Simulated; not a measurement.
## Charge transition levels of Mn started on a Si site in β-Si3N4 (first site at 0.232, 0.406, 0.417 in fractions of the cell)

Supercell of 42 atoms (a = 7.625 Å, b = 7.625 Å, c = 8.731 Å, α = 90.00°, β = 90.00°, γ = 120.00°), the single k point (¼, ¼, ¼) without its symmetry partners, the program with PAW and plane waves, without spin–orbit coupling. Each charge state was relaxed with PBEsol; other functionals are single points on PBEsol atoms; where several starts ran, each row takes the lowest. The valence top and gap of the host come from its small cell on a dense mesh, with the band extrema sought between the mesh points, lined up by the mean potential. Energies hold the monopole and alignment terms (assumed dielectric constant 8) and put the Fermi level at the host's valence top.

PBEsol (host gap 4.19 eV):

```csv
charge,energy less that of q = +3 (eV),moment (μB),nearest atoms to the placed atom or the middle of the vacant sites (Å)
+3*,0.000,0.0 (absolute 2.5),"N 1.73, N 1.73, N 1.74, N 1.75"
+2*,-1.543,1.0,"N 1.74, N 1.74, N 1.74, N 1.75"
+1,-2.311,2.0,"N 1.74, N 1.78, N 1.78, N 1.78"
0,-1.601,3.0,"N 1.79, N 1.82, N 1.82, N 1.84"
−1,-0.043,4.0,"N 1.84, N 1.86, N 1.90, N 1.90"
−2,2.889,5.0,"N 1.93, N 1.93, N 1.94, N 1.95"
```

Where do the PBEsol transition levels lie? A level (q/q′) is [E(q′) − E(q)]/(q − q′).

Among the charges computed, from the valence top: (+3/+2) at -1.54 eV (with a starred state), below the gap; (+2/+1) at -0.77 eV (with a starred state), below the gap; (+1/0) at 0.71 eV; (0/−1) at 1.56 eV; (−1/−2) at 2.93 eV.

With a host gap of 5.76 eV, estimate where HSE06 puts the levels of the charges +2, 0, −1, −2.

Among the charges computed, from the valence top: (+2/0) at -0.08 eV, below the gap, across charges that are missing here (it is a level only if those are never the lowest); (0/−1) at 1.59 eV; (−1/−2) at 3.22 eV.

HSE06 (host gap 5.76 eV):

| charge | energy less that of q = +2 (eV) | moment (μB) | nearest atoms to the placed atom or the middle of the vacant sites (Å) |
| --- | --- | --- | --- |
| +2 | 0.000 | 1.0 (absolute 3.0) | N 1.74, N 1.74, N 1.74, N 1.75 |
| 0 | -0.161 | 3.0 | N 1.79, N 1.82, N 1.82, N 1.84 |
| −1 | 1.427 | 4.0 | N 1.84, N 1.86, N 1.90, N 1.90 |
| −2 | 4.650 | 5.0 | N 1.93, N 1.93, N 1.94, N 1.95 |

r²SCAN (host gap 4.98 eV):

```tsv
charge	energy less that of q = +1 (eV)	moment (μB)	nearest atoms to the placed atom or the middle of the vacant sites (Å)
+1	0.000	2.0	N 1.74, N 1.78, N 1.78, N 1.78
0	0.540	3.0	N 1.79, N 1.82, N 1.82, N 1.84
−1	2.003	4.0	N 1.84, N 1.86, N 1.90, N 1.90
−2	4.924	5.0	N 1.93, N 1.93, N 1.94, N 1.95
```

Where do the r²SCAN transition levels lie? A level (q/q′) is [E(q′) − E(q)]/(q − q′).

Among the charges computed, from the valence top: (+1/0) at 0.54 eV; (0/−1) at 1.46 eV; (−1/−2) at 2.92 eV.

* the charge sits partly or wholly in a band of the host, so this cell can't place a level with this state, and a match or miss with it says little.

A level within a few tenths of an eV of an edge may be shallow, or near the edge only because that functional's gap is too small. A cell of this size at one k point can't place a shallow carrier.

Semilocal functionals tend to spread a hole or an electron that a hybrid traps, and a hybrid on PBEsol atoms lacks the distortion that traps it.

Each state relaxed from few starts and may have missed a lower structure; the structure can change with the charge, also beyond the atoms listed.

The alignment term reaches 0.45 eV here, and the levels are uncertain by a good part of that.

By PBEsol the host's top filled band at this k point lies 0.42 eV below the valence top and its lowest empty band 0.52 eV above the conduction edge. A charge in those bands shifts the levels by as much, and the point-charge term doesn't apply to it.

A level outside the gap means that one of its two charge states isn't stable for a Fermi level in the gap, in this cell.

Manganese on the silicon site acts as a deep double acceptor: all three functionals put (0/−1) in the lower part of the gap and (−1/−2) somewhat above the middle. The moments of 3.0, 4.0 and 5.0 μB for the neutral, singly and doubly negative states fit high-spin Mn(IV), Mn(III) and Mn(II), so the added electrons reduce the metal rather than enter the conduction band. In a roughly tetrahedral nitrogen field, the e orbitals lie below the t2 orbitals, which are σ-antibonding towards nitrogen. Filling t2 therefore lengthens the Mn–N bonds, from 1.79–1.84 Å in the neutral state to 1.93–1.95 Å at d5, where the half-filled shell also removes the orbital preference for unequal bonds.

PBEsol and r²SCAN also give a donor level (+1/0) low in the gap, but HSE06 offers no test of it without the +1 state. The moment of 2.0 μB in that state suits Mn(V), yet it would equally suit Mn(IV) coupled antiparallel to a nitrogen hole, so the total moment alone doesn't settle the oxidation state.

Wall-clock times, where recorded: PBEsol single point (5 runs, 2 to 42 atoms), 2.1 to 12 s each on 2 to 8 threads, plus one NVIDIA GB300 GPU for one of the runs; r2SCAN single point (9 runs, 2 to 42 atoms), 2.2 to 31 s each on 2 to 8 threads; PBEsol relaxation (6 runs, 42 atoms), 26 to 87 s each on 7 threads; HSE06 single point (8 runs, 2 to 42 atoms), 33 s to 3.6 min each on 2 to 7 threads. They ran on 2 to 8 threads of Arm Neoverse V2 (where recorded), plus one NVIDIA GB300 GPU for one of the runs. Each time covers all that its run computed. Some machines were shared, so the times are rough. The program was a development build.
